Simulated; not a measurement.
V started on a Be site in zincblende BeSe, 64 atoms, charge −1

Level of theory: DFT, PBEsol, PAW, plane waves.

Command:

```sh
dft run in.yaml --threads 8 --pin off --max-ram 118750MiB --runs-dir r --events-out ev --progress --plain --backend cuda --devices 0, --max-vram 170GiB
```

The input less its lattice and atoms (starting moments on atoms near the defect: 4 μB in all):

```yaml
crystal:
  symmetry: { detect: false }
kpoints:
  mp_grid: { grid: [1, 1, 1], shift: [0.25, 0.25, 0.25] }
hamiltonian:
  xc: pbesol
total_charge: -1
magnetization:
  spin_polarized: true
scf:
  occupations: { method: fermi_dirac, width: 0.01 }
relax:
  f_tol: 0.03
  max_steps: 80
  escape_saddle: false
  adjacent_minimum: "off"
output:
  forces: true
  eigenvalues: true
  populations: true
  charged_corrections: { epsilon: 7 }
```

Start:

```xyz
64
Lattice="10.2576 0.0000 0.0000 0.0000 10.2576 0.0000 0.0000 0.0000 10.2576" Properties=species:S:1:pos:R:3 pbc="T T T"
Be    0.0009    0.0151   10.2257
Be    0.0147    0.0073    5.1192
Be   10.2492    5.1419    0.0260
Be   10.2478    5.1284    5.0980
Be    5.1326    0.0000   10.2488
Be    5.1289    0.0090    5.1014
Be    5.1149    5.1560    0.0125
Be    2.5658    2.5836    0.0076
Be    2.5780    2.5316    5.1207
Be    2.5351    7.6872   10.2461
Be    2.5302    7.7115    5.1419
Be    7.6969    2.5383   10.2463
Be    7.6825    2.5532    5.1374
Be    7.6832    7.7168   10.2211
Be    7.6841    7.6659    5.1418
Be    2.5753    0.0009    2.5987
Be    2.5693   10.2397    7.6875
Be    2.5854    5.1029    2.5741
Be    2.5437    5.1339    7.7479
Be    7.6920    0.0037    2.5709
Be    7.6782    0.0086    7.7270
Be    7.7486    5.1435    2.5690
Be    7.6478    5.1253    7.6637
Be    0.0061    2.5360    2.5449
Be   10.2543    2.5252    7.7428
Be    0.0007    7.6770    2.5879
Be   10.2431    7.6701    7.7027
Be    5.1458    2.5538    2.5532
Be    5.1402    2.5670    7.6724
Be    5.0919    7.6726    2.5553
Be    5.1060    7.6963    7.6769
V     5.1238    5.1330    5.1400
Se    1.2566    1.2373    1.2814
Se    1.2837    1.2777    6.3743
Se    1.2882    6.4213    1.2901
Se    1.2768    6.4300    6.3795
Se    6.4158    1.3014    1.2844
Se    6.3847    1.2573    6.4528
Se    6.4080    6.3958    1.2762
Se    6.4275    6.4459    6.3862
Se    3.8540    3.8154    1.3221
Se    3.8433    3.8486    6.4223
Se    3.8392    8.9856    1.2684
Se    3.8715    8.9487    6.4241
Se    9.0047    3.8766    1.2988
Se    8.9688    3.8575    6.3783
Se    8.9991    8.9898    1.2701
Se    8.9702    8.9842    6.4003
Se    3.8680    1.3129    3.8531
Se    3.8470    1.2935    8.9579
Se    3.8269    6.4601    3.8497
Se    3.8227    6.4157    8.9835
Se    8.9706    1.2662    3.8479
Se    9.0003    1.2726    9.0004
Se    8.9768    6.4068    3.8299
Se    8.9571    6.4298    8.9770
Se    1.2844    3.8678    3.8824
Se    1.3058    3.8620    9.0105
Se    1.2975    8.9686    3.8545
Se    1.2485    8.9535    8.9802
Se    6.4247    3.8251    3.8434
Se    6.3887    3.8416    8.9531
Se    6.4201    8.9555    3.8260
Se    6.4162    8.9741    8.9621
```

Steps:

```json
{"step": "start", "energy less the first (eV)": "0.000", "largest force component (eV/Å)": "2.079"}
{"step": "1", "energy less the first (eV)": "-1.262", "largest force component (eV/Å)": "0.468"}
{"step": "2", "energy less the first (eV)": "-1.345", "largest force component (eV/Å)": "0.272"}
{"step": "3", "energy less the first (eV)": "-1.371", "largest force component (eV/Å)": "0.063"}
{"step": "4", "energy less the first (eV)": "-1.373", "largest force component (eV/Å)": "0.029"}
```

A structure on the way, about -1.26 eV from the start:

```
Be V Se
1.0
    10.25764    0.00000    0.00000
     0.00000   10.25764    0.00000
     0.00000    0.00000   10.25764
Be V Se
31 1 32
Direct
  0.99935 0.00083 0.00007
  0.99973 0.00056 0.50030
  0.99920 0.49988 0.00137
  0.00026 0.49807 0.49851
  0.49961 0.99966 0.99960
  0.50000 0.00078 0.50008
  0.50103 0.50160 0.00002
  0.24973 0.25262 0.99981
  0.24670 0.24460 0.49977
  0.24868 0.75003 0.99889
  0.24445 0.75108 0.50023
  0.74896 0.24822 0.99894
  0.75404 0.24916 0.49894
  0.75007 0.74938 0.99848
  0.75242 0.75360 0.50189
  0.24886 0.99915 0.24985
  0.25049 0.99954 0.75058
  0.24821 0.49856 0.24821
  0.24812 0.49853 0.75456
  0.75018 0.99973 0.25026
  0.74823 0.00007 0.75019
  0.75459 0.49994 0.24844
  0.75135 0.50008 0.75145
  0.99946 0.24941 0.24800
  0.99892 0.24780 0.75109
  0.99951 0.74891 0.24974
  0.00007 0.74972 0.75122
  0.49930 0.24633 0.24608
  0.50015 0.24713 0.75186
  0.49804 0.75209 0.24832
  0.49863 0.75468 0.75017
  0.50117 0.49979 0.50253
  0.12477 0.12592 0.12440
  0.12322 0.12203 0.62632
  0.12419 0.62586 0.12327
  0.12411 0.62419 0.62632
  0.62594 0.12323 0.12334
  0.62634 0.12650 0.62527
  0.62502 0.62509 0.12553
  0.63595 0.63682 0.63422
  0.37551 0.37547 0.12532
  0.36493 0.36367 0.63284
  0.37422 0.87677 0.12312
  0.37343 0.87503 0.62493
  0.87576 0.37454 0.12303
  0.87611 0.37517 0.62625
  0.87436 0.87490 0.12473
  0.87748 0.87776 0.62691
  0.37445 0.12398 0.37515
  0.37330 0.12445 0.87744
  0.36564 0.63371 0.36632
  0.37520 0.62588 0.87500
  0.87666 0.12360 0.37354
  0.87555 0.12461 0.87548
  0.87538 0.62545 0.37508
  0.87710 0.62553 0.87636
  0.12509 0.37401 0.37496
  0.12310 0.37466 0.87633
  0.12325 0.87632 0.37492
  0.12443 0.87607 0.87555
  0.63298 0.36423 0.36491
  0.62548 0.37463 0.87414
  0.62527 0.87649 0.37490
  0.62646 0.87635 0.87738
```

End:

```xyz
64
Lattice="10.2576 0.0000 0.0000 0.0000 10.2576 0.0000 0.0000 0.0000 10.2576" Properties=species:S:1:pos:R:3 pbc="T T T"
Be   10.2522   10.2530   10.2542
Be    0.0019    0.0020    5.1287
Be    0.0015    5.1268    0.0028
Be   10.2517    5.1247    5.1253
Be    5.1269    0.0013    0.0040
Be    5.1233   10.2529    5.1257
Be    5.1230    5.1238   10.2543
Be    2.5603    2.5614   10.2544
Be    2.5350    2.5377    5.1274
Be    2.5609    7.6836   10.2516
Be    2.5430    7.7031    5.1094
Be    7.6831    2.5622   10.2524
Be    7.7010    2.5431    5.1103
Be    7.6857    7.6862    0.0016
Be    7.7227    7.7248    5.1299
Be    2.5600   10.2522    2.5620
Be    2.5616   10.2522    7.6858
Be    2.5367    5.1297    2.5393
Be    2.5437    5.1080    7.7005
Be    7.6834   10.2520    2.5633
Be    7.6861   10.2565    7.6883
Be    7.6998    5.1067    2.5450
Be    7.7215    5.1299    7.7227
Be   10.2517    2.5615    2.5625
Be   10.2511    2.5624    7.6855
Be   10.2501    7.6845    2.5625
Be   10.2567    7.6866    7.6878
Be    5.1252    2.5361    2.5372
Be    5.1067    2.5446    7.7017
Be    5.1055    7.7013    2.5467
Be    5.1275    7.7244    7.7239
V     5.2026    5.1925    5.1982
Se    1.2809    1.2815    1.2830
Se    1.2637    1.2646    6.4151
Se    1.2638    6.4132    1.2659
Se    1.2815    6.4090    6.4101
Se    6.4127    1.2640    1.2651
Se    6.4079    1.2818    6.4104
Se    6.4075    6.4088    1.2850
Se    6.5896    6.5936    6.5917
Se    3.8444    3.8458    1.2805
Se    3.7321    3.7332    6.4935
Se    3.8420    8.9900    1.2655
Se    3.8437    8.9728    6.4089
Se    8.9906    3.8429    1.2652
Se    8.9713    3.8450    6.4090
Se    8.9727    8.9736    1.2844
Se    9.0042    9.0044    6.4135
Se    3.8438    1.2776    3.8459
Se    3.8425    1.2645    8.9932
Se    3.7338    6.4937    3.7397
Se    3.8443    6.4072    8.9722
Se    8.9916    1.2635    3.8448
Se    8.9727    1.2829    8.9750
Se    8.9706    6.4075    3.8465
Se    9.0031    6.4114    9.0059
Se    1.2776    3.8456    3.8463
Se    1.2642    3.8428    8.9924
Se    1.2629    8.9908    3.8443
Se    1.2821    8.9735    8.9750
Se    6.4959    3.7278    3.7326
Se    6.4066    3.8458    8.9728
Se    6.4068    8.9727    3.8462
Se    6.4105    9.0039    9.0061
```

The run converged.

Time: 9.3 s of wall time on one NVIDIA GB200 with 8 processor threads, on a host shared with other runs; peak host memory 2 GiB.

How much energy did the relaxation gain, and which atom moved most?

1.37 eV in 4 steps, from a start with small random displacements; atom 40 (Se) moved 0.30 Å, the median atom 0.04 Å (drift of the whole cell removed).

The moment started at 4 μB and ended at 4.0 μB; no other spin state is shown. The one k point has no symmetry partners, which can distort the end along one axis.
